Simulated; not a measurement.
**¹⁷O NMR of the central transition in SiO₂**

Cell: an entry of the Crystallography Open Database (COD; perhaps a calculated or model structure), ions relaxed with PBE at fixed cell.

```xyz
24
Lattice="7.0900 0.0000 0.0000 0.0000 7.2200 0.0000 0.0000 0.0000 7.3000" Properties=species:S:1:pos:R:3 pbc="T T T"
Si    3.5460    3.6074    3.3614
Si   -0.0010    3.6126    7.0114
Si    3.5440    7.2174    0.2886
Si    7.0910    0.0026    3.9386
Si    5.0213    5.4175    5.4717
Si    5.6137    1.8025    1.8217
Si    2.0687    1.8075    5.4783
Si    1.4763    5.4125    1.8283
O     4.0896    4.8381    4.2726
O     6.5454    2.3819    0.6226
O     3.0004    1.2281    6.6774
O     0.5446    5.9919    3.0274
O     1.1749    0.5792    4.9021
O     2.3701    6.6408    1.2521
O     5.9151    4.1892    6.0479
O     4.7199    3.0308    2.3979
O     0.5362    4.8374    0.6335
O     3.0088    2.3826    4.2835
O     6.5538    1.2274    3.0165
O     4.0812    5.9926    6.6665
O     4.7241    0.5697    1.2481
O     5.9109    6.6503    4.8981
O     2.3659    4.1797    2.4019
O     1.1791    3.0403    6.0519
```

Sites (sets of like atoms) are named by element and the number of their first atom in this list.

Computed with an electronic-structure code: DFT, r2SCAN, plane waves and PAW (field gradients read without the response of the frozen cores, which leaves them typically 4 to 6 % off), scalar-relativistic, 500 eV cutoff, Γ-centred 3×3×3 k-points, Fermi–Dirac smearing 0.02 eV.

¹⁷O has I = 5/2 and Q = -25.58 mb (Pyykkö 2018); at 11.7 T its Larmor frequency is ν₀ = 67.6 MHz. Only the quadrupole interaction is simulated: positions count from each site's isotropic chemical shift, and shift anisotropy, dipolar and J coupling are left out.

Question: Simulate the second-order pattern (static powder, Gaussian broadening 1 kHz) of site O13 (2 Si at 1.62 Å, angle 151°).

Answer: The calculation gives C_Q = -6.37 MHz and η = 0.12, so ν_Q = 0.956 MHz and the centre of gravity lies at -53.7 ppm (-3.63 kHz).

offset (kHz), height and a bar:
```
   -14.85          0 
   -14.24          3 #
   -13.64         22 ######
   -13.04         51 ###############
   -12.43         64 ###################
   -11.83         73 ######################
   -11.23         87 ##########################
   -10.62        100 ##############################
   -10.02         88 ##########################
    -9.42         72 #####################
    -8.81         63 ###################
    -8.21         57 #################
    -7.61         53 ################
    -7.00         51 ###############
    -6.40         49 ###############
    -5.80         47 ##############
    -5.19         46 ##############
    -4.59         44 #############
    -3.99         44 #############
    -3.38         43 #############
    -2.78         43 #############
    -2.18         42 #############
    -1.57         42 #############
    -0.97         42 #############
    -0.37         41 ############
     0.24         36 ###########
     0.84         34 ##########
     1.44         35 ##########
     2.05         36 ###########
     2.65         38 ###########
     3.25         41 ############
     3.86         45 #############
     4.46         50 ###############
     5.06         60 ##################
     5.67         79 ########################
     6.27         92 ############################
     6.87         67 ####################
     7.48         25 #######
     8.08          3 #
     8.68          0
```

At O13 V_zz runs parallel to the line that joins its two neighbours (within 2°).

At this cell the principal stresses reach 5 GPa in size with r2SCAN, which can matter for small gradients. The database positions were far from equilibrium, so the relaxed structure may not be the compound's real one.

Cost: the run behind this (24 atoms in its input) took 22 s on one thread of AMD EPYC 9R45 (Zen 5), with a peak memory of 1.2 GiB. Launch command: `dft run input.yaml --threads 1 --pin off --max-ram 3072MiB --backend cpu --events-out ev --progress --plain --runs-dir out`. The host was shared, and the program was a development build.
